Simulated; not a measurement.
Level of theory: DFT PBE, scalar-relativistic, plane waves, PAW. Settings: cutoff 420 eV, Γ-centred meshes spaced at most about 0.3 Å⁻¹, and about 0.25 Å⁻¹ or finer for metals (2π included), Gaussian smearing. No spin polarisation.

All energies are static (0 K, no zero-point motion).

**Question.** Order these relaxed structures of Sn₃GeP by energy, lowest first, with the energy over the lowest of them.
A.

```xyz
5
Lattice="3.6236 0.0000 0.0000 0.0000 3.6236 0.0000 0.0000 0.0000 9.6524" Properties=species:S:1:pos:R:3 pbc="T T T"
Sn    1.8118    1.8118    7.5739
Sn    1.8118    1.8118    2.0785
Sn    0.0000    0.0000    0.0000
Ge    0.0000    0.0000    4.8262
P     1.8118    1.8118    4.8262
```

B.

```xyz
5
Lattice="3.1709 -4.3183 0.0000 3.1709 4.3183 0.0000 -0.6740 0.0000 5.3923" Properties=species:S:1:pos:R:3 pbc="T T T"
Sn    3.9818    2.3066    1.9118
Sn    4.4867    0.0000    0.0531
Sn    3.9818   -2.3066    1.9118
Ge    1.5926    0.0000    3.6915
P     0.7938    0.0000    0.1827
```

C.

```xyz
10
Lattice="2.1130 -6.5515 0.0000 2.1130 6.5515 0.0000 0.0000 0.0000 9.2938" Properties=species:S:1:pos:R:3 pbc="T T T"
Sn    2.1130    5.2675    6.9703
Sn    2.1130   -5.2675    2.3234
Sn    2.1130    1.8189    8.6195
Sn    2.1130   -1.8189    0.6743
Sn    2.1130    1.8189    5.3212
Sn    2.1130   -1.8189    3.9726
Ge    2.1130    3.0596    2.3234
Ge    2.1130   -3.0596    6.9703
P     0.0000    0.0000    0.0000
P     0.0000    0.0000    4.6469
```

D.

```xyz
5
Lattice="1.7872 1.0318 11.1771 -1.7872 1.0318 11.1771 0.0000 -2.0636 11.1771" Properties=species:S:1:pos:R:3 pbc="T T T"
Sn    0.0000    0.0000   12.9893
Sn    0.0000    0.0000   26.8004
Sn    0.0000    0.0000    7.0233
Ge    0.0000    0.0000   20.6783
P     0.0000    0.0000   33.1030
```

**Answer.** D (0 meV/atom), C (43 meV/atom), B (58 meV/atom), A (116 meV/atom). Forms: D R3m; C Cmcm; B Cm; A P4/mmm. Counting Ge or Sn atoms around P (for each partner element, those within 1.25 times its shortest distance or 1.15 times the sum of covalent radii, where it is the nearest in units of that sum or under 1.3; a plus sign parts groups by distance over the sum of covalent radii): D has P 3+3; C has P 6; B has P 4; A has P 6. All come from invented guesses. Even the lowest of the cells shown lies +0.09 eV/atom against the elements.

The k mesh leaves some 4 meV/atom of noise in the energy of each metallic cell. Cells relaxed within their symmetry can be saddle points. Some candidate types were left out of the draw beforehand, so a known form may be missing.
